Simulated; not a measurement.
**Charge transition levels of Ba started on an In site in bixbyite In2O3 (first site at 0.534, 0.500, 0.250 in fractions of the cell)**

Supercell of 80 atoms (a = 10.161 Å, b = 10.161 Å, c = 10.161 Å, α = 90.00°, β = 90.00°, γ = 90.00°), the single k point (¼, ¼, ¼) without its symmetry partners, the program with PAW and plane waves, without spin–orbit coupling. Each charge state was relaxed with PBEsol; other functionals are single points on PBEsol atoms unless said otherwise; where several starts ran, each row takes the lowest. The valence top and gap of the host come from its small cell on a dense mesh, with the band extrema sought between the mesh points, lined up by the mean potential. Energies hold the monopole and alignment terms (assumed dielectric constant 9) and put the Fermi level at the host's valence top.

PBEsol (host gap 1.04 eV):

```csv
charge,energy less that of q = 0 (eV),moment (μB),nearest atoms to the placed atom or the middle of the vacant sites (Å)
0,0.000,1.0,"O 2.37, O 2.38, O 2.50, O 2.50, O 2.50, O 2.50"
−1,0.575,0 (no spin),"O 2.40, O 2.40, O 2.51, O 2.51, O 2.57, O 2.57"
```

**Question.** Where do the PBEsol transition levels lie? A level (q/q′) is [E(q′) − E(q)]/(q − q′).

**Answer.** Among the charges computed, from the valence top: (0/−1) at 0.57 eV.

HSE06 (atoms relaxed with HSE06) (host gap 2.59 eV):

| charge | energy less that of q = 0 (eV) | moment (μB) | nearest atoms to the placed atom or the middle of the vacant sites (Å) |
| --- | --- | --- | --- |
| 0 | 0.000 | 1.0 | O 2.36, O 2.40, O 2.51, O 2.51, O 2.52, O 2.56 |
| −1 | 1.077 | 0 (no spin) | O 2.41, O 2.41, O 2.52, O 2.52, O 2.57, O 2.57 |

**Question.** Where do the HSE06 (atoms relaxed with HSE06) transition levels lie? A level (q/q′) is [E(q′) − E(q)]/(q − q′).

**Answer.** Among the charges computed, from the valence top: (0/−1) at 1.08 eV.

Semilocal functionals tend to spread a hole or an electron that a hybrid traps.

Barium on the indium site acts as a deep acceptor: the (0/−1) level lies 0.57 eV above the valence top in PBEsol and 1.08 eV in HSE06, near the middle of the gap in both. Ba²⁺ replaces In³⁺ and so leaves the site one electron short. Because the Ba 5p shell is deep and the 6s states are high and empty, the missing electron probably comes from O 2p states, consistent with the moment of 1.0 μB in the neutral cell. The higher HSE06 level may reflect both a lower valence edge and a more localised hole.

Ba²⁺ is much larger than In³⁺, and the listed Ba–O contacts are short for barium in an oxide, which points to a compressed site and a strain cost for incorporation. They change little on electron capture, so the distances alone don't establish a small polaron.

Such a deep level argues against barium on this site as a useful source of free holes at room temperature. Whether donors such as oxygen vacancies would compensate it remains open without formation energies.

Run times: 15 of the runs behind this took 1.1 s to 2.6 min of wall time each (median 18 s), on 7 to 8 threads of Arm Neoverse V2, plus one NVIDIA GB200 or GB300 GPU for 12 of the runs. For example: PBEsol single point (5 runs), 1.1 to 18 s each on 7 to 8 threads, plus one NVIDIA GB300 GPU for 3 of the runs; PBEsol relaxation (80 atoms), 7 s on one NVIDIA GB200 GPU, with 8 threads; HSE06 single point (4 runs), 3.9 to 32 s each on 7 to 8 threads, plus one NVIDIA GB300 GPU for 3 of the runs; HSE06 relaxation (4 runs, 80 atoms), 36 s to 2.6 min each on one NVIDIA GB200 or GB300 GPU, with 8 threads. Launch command of the longest: `dft run in.yaml --threads 8 --pin off --max-ram 118750MiB --runs-dir r --events-out ev --progress --plain --backend cuda --devices 0, --max-vram 170GiB`. The times give a sense of scale, and aren't a controlled comparison. The machines were shared, and the program was a development build.
